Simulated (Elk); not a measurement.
A metal with nuclear charge 81.35 (Tl–Pb)

The nuclei carry fractional charges, and the cell as many electrons: an alchemical model of alloying.

Elk 11.2.3 (with local patches), all-electron APW+lo, LDA, scalar-relativistic bands, R·Kmax = 7.5, lmax = 8, energies extrapolated to zero smearing, Fermi–Dirac smearing of 0.082 eV, spheres of 2.60 bohr, meshes bcc 14×14×14, fcc 14×14×14, hcp 13×13×7; all structures at 27.84 Å³/atom, hcp at c/a = 1.62. For eight real non-magnetic metals such differences agreed with a second LAPW code within 2 meV/atom on the same meshes, but the meshes themselves leave up to 10 meV/atom. N(EF) comes from the interpolated density of states. The volume was set, not relaxed.

```csv
structure,"E − E(bcc, no spin) (meV/atom)","N(EF), interpolated DOS (states/eV/atom)"
bcc,0.0,?
fcc,-13.5,0.38
hcp,10.5,?
```

(1) What belongs in the row "hcp", column "N(EF), interpolated DOS (states/eV/atom)"?

(2) Fill in "N(EF), interpolated DOS (states/eV/atom)" for the row "bcc".

Answers

(1) 0.55.

(2) 0.46.

Cost: 3 timed runs behind this took 24 to 47 s of wall time each, on one thread of Arm Neoverse N1. Launch command: `OMP_NUM_THREADS=1 elk`. The hosts were shared, so the times are rough.
